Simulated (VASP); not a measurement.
## A VASP 6.6.1 single-point calculation on YN

INCAR

```
EDIFF = 1E-7
SIGMA = 0.01
NBANDS = 15
ENCUT = 520
LASPH = .TRUE.
IBRION = -1
ISMEAR = 0
LCHARG = .FALSE.
GGA = CA
LWAVE = .FALSE.
PREC = Accurate
MAXMIX = 40
NELM = 98
NSW = 0
LREAL = .FALSE.
ISIF = 2
```

KPOINTS

```
KPOINTS created by Atomic Simulation Environment
0
Gamma
10 10 10
0 0 0
```

POSCAR

```
Y  N
 1.0000000000000000
     0.0000000000000000    2.4480481424659373    2.4480481424659373
     2.4480481424659373    0.0000000000000000    2.4480481424659373
     2.4480481424659373    2.4480481424659373   -0.0000000000000000
 Y   N
   1   1
Cartesian
 -0.0000000000000000 -0.0000000000000000 -0.0000000000000000
  2.4480481424659368  2.4480481424659368  2.4480481424659368
```

The recommended LDA PAW datasets give the neutral cell 16 valence electrons.

Command

```
mpirun -np 1 vasp_std
```

Question: How does this run end, and what does it give?

Answer: It converged. Results: gap between bands v and c on the k mesh 0.10 eV; least direct gap on the k mesh 0.48 eV; pressure -7.6 GPa. Band v is the last that the valence electrons fill when counted band by band, and c is the next.

OSZICAR

```
N       E                     dE             d eps       ncg     rms          rms(c)
DAV:   1     0.493360477180E+02    0.49336E+02   -0.83290E+03  1434   0.107E+03
DAV:   2    -0.207918049470E+02   -0.70128E+02   -0.63474E+02  1919   0.223E+02
DAV:   3    -0.234734227923E+02   -0.26816E+01   -0.26651E+01  1770   0.359E+01
DAV:   4    -0.235141374506E+02   -0.40715E-01   -0.40707E-01  1684   0.462E+00
DAV:   5    -0.235147268062E+02   -0.58936E-03   -0.58935E-03  1739   0.474E-01    0.314E+01
DAV:   6    -0.202376930245E+02    0.32770E+01   -0.89710E+00  1473   0.242E+01    0.344E+01
DAV:   7    -0.199143018010E+02    0.32339E+00   -0.53896E-01  1768   0.582E+00    0.240E+01
DAV:   8    -0.198858320611E+02    0.28470E-01   -0.28518E-01  2036   0.441E+00    0.813E+00
DAV:   9    -0.198552164286E+02    0.30616E-01   -0.34591E-02  1823   0.199E+00    0.133E+00
DAV:  10    -0.198550819559E+02    0.13447E-03   -0.53969E-03  1529   0.635E-01    0.447E-01
DAV:  11    -0.198550171195E+02    0.64836E-04   -0.49937E-04  1753   0.156E-01    0.316E-01
DAV:  12    -0.198549949241E+02    0.22195E-04   -0.38972E-05  1704   0.497E-02    0.407E-02
DAV:  13    -0.198549952621E+02   -0.33803E-06   -0.79910E-07  1572   0.814E-03    0.949E-03
DAV:  14    -0.198549951158E+02    0.14630E-06   -0.15863E-07  1593   0.343E-03    0.859E-04
DAV:  15    -0.198549951143E+02    0.15675E-08   -0.10562E-08   782   0.827E-04
   1 F= -.19854995E+02 E0= -.19854995E+02  d E =-.972461E-14
```

Standard output (part)

```
POSCAR found type information on POSCAR Y N
 POSCAR found :  2 types and       2 ions
 LDA part: xc-table for (Slater(with rela. corr.)+CA(PZ))
 , standard interpolation
 POSCAR, INCAR and KPOINTS ok, starting setup
 WAVECAR not read
 entering main loop
```

On sound settings LDA gives a gap of 0.10 eV on its mesh and a pressure of -7.6 GPa for the intended cell.

Timing: the VASP run behind this (2 atoms in its input) needed 18 s of wall time on one MPI rank of Intel Xeon Platinum 8488C. The host was shared, so the time is rough.
